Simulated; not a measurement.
Input, command and steps of a relaxation.

```yaml
crystal:
  lattice:
    - [5.3267354444, 0.0, 0.0]
    - [-2.6633677222, 4.6130882141, 0.0]
    - [0.0, 0.0, 9.3059383497]
  atoms:
    - { symbol: Sb, position: [0.0, 0.0, 0.25] }
    - { symbol: Sb, position: [0.0, 0.0, 0.75] }
    - { symbol: Sb, position: [0.3333333333, 0.6666666667, 0.5833] }
    - { symbol: Sb, position: [0.6666666667, 0.3333333333, 0.0833] }
    - { symbol: Sb, position: [0.3333333333, 0.6666666667, 0.9167] }
    - { symbol: Sb, position: [0.6666666667, 0.3333333333, 0.4167] }
    - { symbol: Pt, position: [0.3333333333, 0.6666666667, 0.25] }
    - { symbol: Pt, position: [0.6666666667, 0.3333333333, 0.75] }
basis:
  ecutwfc: 420
kpoints:
  mp_grid: { grid: [6, 6, 2] }
hamiltonian:
  xc: pbe
scf:
  occupations: { method: gaussian, width: 0.1 }
  lower_state_search: "off"
output:
  forces: true
  stress: true
  eigenvalues: true
relax:
  adjacent_minimum: "off"
  f_tol: 0.04
  max_steps: 70
  cell: { stress_tol: 0.4 }
```

```bash
dft run input.yaml --threads 1 --pin off --max-ram 2560MiB --backend cpu --events-out ev --progress --plain --runs-dir out
```

Level of theory: DFT PBE, scalar-relativistic, plane waves, PAW.

Of 7 frames 7 are shown, positions in Å and forces in eV/Å; the SCF threshold varies from step to step. Steps run on the plane waves of an earlier cell, with a Pulay correction in the pressure. The basis is chosen afresh for the last frame, the zero of the energies, and at times for earlier ones too; energy and pressure step there, also at an unchanged geometry.

```xyz
8
Lattice="5.3267 0.0000 0.0000 -2.6634 4.6131 0.0000 0.0000 0.0000 9.3059" Properties=species:S:1:pos:R:3:forces:R:3 pbc="T T T" step=1 free_energy_over_end_meV_per_atom=145.06 pressure_GPa=-7.75
Sb    0.0000    0.0000    2.3265    0.0000    0.0000    0.0000
Sb    0.0000    0.0000    6.9795    0.0000    0.0000    0.0000
Sb    0.0000    3.0754    5.4282    0.0000    0.0000   -0.3850
Sb    2.6634    1.5377    0.7752    0.0000    0.0000   -0.3850
Sb    0.0000    3.0754    8.5308    0.0000    0.0000    0.3850
Sb    2.6634    1.5377    3.8778    0.0000    0.0000    0.3850
Pt    0.0000    3.0754    2.3265    0.0000    0.0000    0.0000
Pt    2.6634    1.5377    6.9795    0.0000    0.0000    0.0000
8
Lattice="5.0668 0.0000 0.0000 -2.5334 4.3880 0.0000 0.0000 0.0000 8.9939" Properties=species:S:1:pos:R:3:forces:R:3 pbc="T T T" step=2 free_energy_over_end_meV_per_atom=26.04 pressure_GPa=-0.36
Sb    0.0000    0.0000    2.2485    0.0000    0.0000    0.0000
Sb    0.0000    0.0000    6.7454    0.0000    0.0000    0.0000
Sb    0.0000    2.9253    5.1859    0.0000    0.0000   -0.3724
Sb    2.5334    1.4627    0.6890    0.0000    0.0000   -0.3724
Sb    0.0000    2.9253    8.3049    0.0000    0.0000    0.3724
Sb    2.5334    1.4627    3.8080    0.0000    0.0000    0.3724
Pt    0.0000    2.9253    2.2485    0.0000    0.0000    0.0000
Pt    2.5334    1.4627    6.7454    0.0000    0.0000    0.0000
8
Lattice="5.0165 0.0000 0.0000 -2.5083 4.3444 0.0000 0.0000 0.0000 9.0491" Properties=species:S:1:pos:R:3:forces:R:3 pbc="T T T" step=3 free_energy_over_end_meV_per_atom=16.13 pressure_GPa=0.79
Sb    0.0000    0.0000    2.2623    0.0000    0.0000    0.0000
Sb    0.0000    0.0000    6.7869    0.0000    0.0000    0.0000
Sb    0.0000    2.8963    5.1570    0.0000    0.0000   -0.2587
Sb    2.5083    1.4481    0.6324    0.0000    0.0000   -0.2587
Sb    0.0000    2.8963    8.4167    0.0000    0.0000    0.2587
Sb    2.5083    1.4481    3.8921    0.0000    0.0000    0.2587
Pt    0.0000    2.8963    2.2623    0.0000    0.0000    0.0000
Pt    2.5083    1.4481    6.7869    0.0000    0.0000    0.0000
8
Lattice="4.9884 0.0000 0.0000 -2.4942 4.3201 0.0000 0.0000 0.0000 9.2456" Properties=species:S:1:pos:R:3:forces:R:3 pbc="T T T" step=4 free_energy_over_end_meV_per_atom=2.05 pressure_GPa=0.70
Sb    0.0000    0.0000    2.3114    0.0000    0.0000    0.0000
Sb    0.0000    0.0000    6.9342    0.0000    0.0000    0.0000
Sb    0.0000    2.8801    5.1545    0.0000    0.0000   -0.0867
Sb    2.4942    1.4400    0.5317    0.0000    0.0000   -0.0867
Sb    0.0000    2.8801    8.7138    0.0000    0.0000    0.0867
Sb    2.4942    1.4400    4.0910    0.0000    0.0000    0.0867
Pt    0.0000    2.8801    2.3114    0.0000    0.0000    0.0000
Pt    2.4942    1.4400    6.9342    0.0000    0.0000    0.0000
8
Lattice="4.9689 0.0000 0.0000 -2.4845 4.3032 0.0000 0.0000 0.0000 9.4979" Properties=species:S:1:pos:R:3:forces:R:3 pbc="T T T" step=5 free_energy_over_end_meV_per_atom=-0.34 pressure_GPa=0.33
Sb    0.0000    0.0000    2.3745    0.0000    0.0000    0.0000
Sb    0.0000    0.0000    7.1235    0.0000    0.0000    0.0000
Sb    0.0000    2.8688    5.1975    0.0000    0.0000    0.0295
Sb    2.4845    1.4344    0.4486    0.0000    0.0000    0.0295
Sb    0.0000    2.8688    9.0494    0.0000    0.0000   -0.0295
Sb    2.4845    1.4344    4.3004    0.0000    0.0000   -0.0295
Pt    0.0000    2.8688    2.3745    0.0000    0.0000    0.0000
Pt    2.4845    1.4344    7.1235    0.0000    0.0000    0.0000
8
Lattice="4.9863 0.0000 0.0000 -2.4931 4.3182 0.0000 0.0000 0.0000 9.4544" Properties=species:S:1:pos:R:3:forces:R:3 pbc="T T T" step=6 free_energy_over_end_meV_per_atom=-0.75 pressure_GPa=-0.15
Sb    0.0000    0.0000    2.3636    0.0000    0.0000    0.0000
Sb    0.0000    0.0000    7.0908    0.0000    0.0000    0.0000
Sb    0.0000    2.8788    5.1965    0.0000    0.0000   -0.0127
Sb    2.4931    1.4394    0.4693    0.0000    0.0000   -0.0127
Sb    0.0000    2.8788    8.9851    0.0000    0.0000    0.0127
Sb    2.4931    1.4394    4.2579    0.0000    0.0000    0.0127
Pt    0.0000    2.8788    2.3636    0.0000    0.0000    0.0000
Pt    2.4931    1.4394    7.0908    0.0000    0.0000    0.0000
8
Lattice="4.9863 0.0000 0.0000 -2.4931 4.3182 0.0000 0.0000 0.0000 9.4544" Properties=species:S:1:pos:R:3:forces:R:3 pbc="T T T" step=7 free_energy_over_end_meV_per_atom=0.00 pressure_GPa=-0.15
Sb    0.0000    0.0000    2.3636    0.0000    0.0000    0.0000
Sb    0.0000    0.0000    7.0908    0.0000    0.0000    0.0000
Sb    0.0000    2.8788    5.1965    0.0000    0.0000   -0.0127
Sb    2.4931    1.4394    0.4693    0.0000    0.0000   -0.0127
Sb    0.0000    2.8788    8.9851    0.0000    0.0000    0.0127
Sb    2.4931    1.4394    4.2579    0.0000    0.0000    0.0127
Pt    0.0000    2.8788    2.3636    0.0000    0.0000    0.0000
Pt    2.4931    1.4394    7.0908    0.0000    0.0000    0.0000
```

The start puts this composition into another compound's structure type, which needn't suit it. At the end the space group is P6_3/mmc (tolerance 0.05 Å).

Time: 83 s on 1 thread of Arm Neoverse V2 (shared host), peak memory 0.56 GiB.

The k mesh is coarse. Spin–orbit coupling is left out, which can shift energies with elements as heavy as these.